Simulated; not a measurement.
# EuCl2, relaxation

Input:

```yaml
crystal:
  lattice:
    - [0.0, 3.51492477, 3.51492477]
    - [3.51492477, 0.0, 3.51492477]
    - [3.51492477, 3.51492477, 0.0]
  atoms:
    - { symbol: Eu, position: [0.0, 0.0, 0.0] }
    - { symbol: Cl, position: [0.25, 0.25, 0.25] }
    - { symbol: Cl, position: [0.75, 0.75, 0.75] }
  symmetry: { detect: false }
kpoints:
  mp_grid: { grid: [6, 6, 6], shift: [0, 0, 0] }
magnetization:
  noncollinear: true
  spin_orbit: true
scf:
  occupations: { method: fermi_dirac, width: 0.0435 }
  lower_state_search: "off"
hamiltonian:
  pseudopotentials: { kind: paw_fr }
  xc: pbe
  hubbard:
    projectors: all-electron-ortho-atomic
    sites: [{ species: Eu, l: f, u_eff: 2.35 }]
basis:
  ecutwfc: 420
  fft_grid_basis: typed
relax:
  max_steps: 80
  cell: { p_target: 0.0 }
output:
  forces: true
  stress: true
  eigenvalues: true
  bader: true
  populations: true
  elf: true
  write_potential: true
  volumetric_format: npy
  dos:
    e_range: [-12, 8]
    de: 0.05
    projected: { site_lists: { Cl: [Cl], Eu: [Eu] } }
    method: { smearing: { sigma: 0.1, scheme: gaussian } }
  write_density: true
checkpoint:
  read: saved_state
```

Run with:

```bash
dft run input.yaml --threads 2 --pin off --max-ram 2560MiB --backend cpu --events-out ev --progress --plain --runs-dir out
```

Origin of the cell: a known structure type with other elements, at an estimated volume, so it need not be a known compound.

The saved state is a converged single point of the same cell.

The program first moved the atoms by about 0.01 Å at random, to leave a saddle point that the symmetry would hold.

Steps («new basis» is an SCF on plane waves selected anew at the same cell):

```json
{"step": "1", "ΔF (meV/atom)": "0.0", "max force component (eV/Å)": "0.031", "P (GPa)": "-1.38", "volume (Å³)": "86.85", "SCF iterations": "7", "step was": "accepted"}
{"step": "2", "ΔF (meV/atom)": "-5.8", "max force component (eV/Å)": "0.020", "P (GPa)": "-0.22", "volume (Å³)": "83.64", "SCF iterations": "10", "step was": "accepted"}
{"step": "3", "ΔF (meV/atom)": "-6.0", "max force component (eV/Å)": "0.004", "P (GPa)": "0.02", "volume (Å³)": "83.03", "SCF iterations": "10", "step was": "accepted"}
{"step": "4", "ΔF (meV/atom)": "-5.8", "max force component (eV/Å)": "0.004", "P (GPa)": "0.02", "volume (Å³)": "83.03", "SCF iterations": "11", "step was": "new basis"}
```

The starting structure.

Space group Fm-3m (No. 225); the run's cell has a = 4.971 Å, b = 4.971 Å, c = 4.971 Å, α = 60.00°, β = 60.00°, γ = 60.00°. Shortest distances: Cl–Eu 3.04 Å, Cl–Cl 3.51 Å.

After:

Space group Fm-3m (No. 225); the run's cell has a = 4.896 Å, b = 4.896 Å, c = 4.898 Å, α = 60.01°, β = 60.01°, γ = 60.00°. Shortest distances: Cl–Eu 3.00 Å, Cl–Cl 3.46 Å.

```yaml
crystal:
  lattice:
    - [0.00004, 3.46206, 3.46206]
    - [3.46184, 0.00026, 3.46185]
    - [3.46336, 3.46337, -0.00127]
  atoms:
    - { symbol: Eu, position: [0.00048, 0.99998, 0.99991] }
    - { symbol: Cl, position: [0.25070, 0.24966, 0.25037] }
    - { symbol: Cl, position: [0.75091, 0.74992, 0.74972] }
```

```yaml
Free_energy_lowered_by: 5.8 meV/atom
Volume_change: -4.40 %
Final_pressure: 0.02 GPa
Relaxation_steps_listed: 4
```

Caveats: the displaced walk ended near the symmetry of the start; the program displaced the start to leave a saddle point; the run holds no moments, so a magnetic state may lie lower.

The run took 1000 s of wall time on 2 CPU thread(s) of a shared host, from a saved density.
